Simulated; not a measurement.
## GdTl3 (AuCu3-type structure)

Computed with an electronic-structure code (plane waves, PAW, 420 eV cutoff): PBE+U (U_eff = 6 eV on Gd 4f), scalar-relativistic, collinear spin, 6×6×3 k-mesh, Gaussian smearing of 0.05 eV; PAW files: the program's generated set soft_2.

```yaml
crystal:
  lattice:
    - [4.80525, 0.00000, 0.00000]
    - [0.00000, 4.80525, 0.00000]
    - [0.00000, 0.00000, 9.61050]
  atoms:
    - { symbol: Gd, position: [0.00000, 0.00000, 0.00000] }
    - { symbol: Tl, position: [0.00000, 0.50000, 0.25000] }
    - { symbol: Tl, position: [0.50000, 0.50000, 0.00000] }
    - { symbol: Tl, position: [0.50000, 0.00000, 0.25000] }
    - { symbol: Gd, position: [0.00000, 0.00000, 0.50000] }
    - { symbol: Tl, position: [0.00000, 0.50000, 0.75000] }
    - { symbol: Tl, position: [0.50000, 0.50000, 0.50000] }
    - { symbol: Tl, position: [0.50000, 0.00000, 0.75000] }
```

The compound is reported in the structure type of the start.

Magnetic state: antiferromagnetic, site spin moments Gd 7.22, -7.22 μB.

The cell is relaxed to zero pressure at this level.

The cell has space group Pm-3m (read at 0.01 Å). In it the stress is 0.02, 0.02, -0.04, 0.00, 0.00, 0.00 GPa and the largest force component 0.000 eV/Å. Each change below starts from this cell, without further relaxation. Stress is in GPa, positive in compression, in the order xx, yy, zz, yz, xz, xy; energies are counted from the cell above and are free energies with the smearing's entropy, which match forces and stress in a metal.

Question: What stress follows from an engineering strain of -2 % in xz, atoms carried along?

Answer: 0.06, 0.00, 0.01, 0.00, 0.57, 0.00 GPa; the energy changes by 7.9 meV per cell.
The change of the stress over the strain gives a clamped-atom stiffness of about 28 GPa for this component.
In a harmonic crystal the energy would rise by V(½Cε² − σ₀ε), with σ₀ the stress of the unstrained cell, = 7.8 meV, which matches.

These numbers lack spin–orbit coupling. The run wasn't fully tested for a lower electronic state. Site moments are of spin, integrated over atomic spheres.

Of two timed runs behind this (inputs of 8 atoms), the shorter took 47 s of wall time and the longer 2.9 min, on 2 threads of Arm Neoverse V2. Among them: PBE+U single point, 47 s. Launch command: `dft run input.yaml --threads 2 --pin off --max-ram 2662MiB --backend cpu --events-out ev --progress --plain --runs-dir out`. The hosts were shared, and the program was a development build.
